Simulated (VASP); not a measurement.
Crystal: Ga3Mo3Cl.

```
CELL_PARAMETERS angstrom
4.82025 0.00000 0.00000
0.00000 4.82025 0.00000
0.00000 0.00000 4.82025
ATOMIC_POSITIONS crystal
Ga 0.00000 0.50000 0.00000
Ga 0.00000 0.00000 0.50000
Ga 0.50000 0.00000 0.00000
Mo 0.50000 0.00000 0.50000
Mo 0.50000 0.50000 0.00000
Mo 0.00000 0.50000 0.50000
Cl 0.50000 0.50000 0.50000
```

The cell was built by a generator and needn't be a form met in nature.

* Program: VASP 6.6.1
* Task: relaxation of cell and atoms
* Functional: PBE
* Potentials or basis: VASP PAW PBE potentials, release 64 (Ga_d, Mo_sv, Cl)
* Cutoff: 600 eV
* k mesh: 6 × 6 × 6
* Occupations: gaussian, width 0.05 eV
* Spin: no spin polarisation

At the start: pressure 23.6 GPa; volume 16.00 Å³/atom.

Task: How do energy, volume and symmetry change on relaxing?

Result: Over 4 steps the energy falls by 172.5 meV/atom and the volume is 18.71 Å³/atom (+17.0 %); space group Pm-3m (No. 221, to 0.05 Å).

Step by step:
| step | energy change (eV) | largest force (eV/Å) | pressure (GPa) | volume (Å³) |
| --- | --- | --- | --- | --- |
| 1 | 0.0000 | 0.0000 | 23.65 | 112.00 |
| 2 | -0.1456 | 0.0000 | -12.13 | 154.80 |
| 3 | -1.1999 | 0.0000 | -0.38 | 131.40 |
| 4 | -1.2072 | 0.0000 | -0.06 | 130.99 |

Final structure:
```
Ga Mo Cl
1.0
     5.07867    0.00000    0.00000
     0.00000    5.07867    0.00000
     0.00000    0.00000    5.07867
Ga Mo Cl
3 3 1
Direct
  0.00000 0.50000 0.00000
  0.00000 0.00000 0.50000
  0.50000 0.00000 0.00000
  0.50000 0.00000 0.50000
  0.50000 0.50000 0.00000
  0.00000 0.50000 0.50000
  0.50000 0.50000 0.50000
```

Caveat: the volume moved by over 15 % at a fixed basis, so the end points are rough.

Time and hardware: the PBE cell relaxation behind this (7 atoms in its input) took 18 min of wall time on one MPI rank of Intel Xeon Platinum 8559C (Emerald Rapids). The command was `mpirun -np 1 vasp_std > vasp.out`. The host was shared with other jobs, which can slow a run.
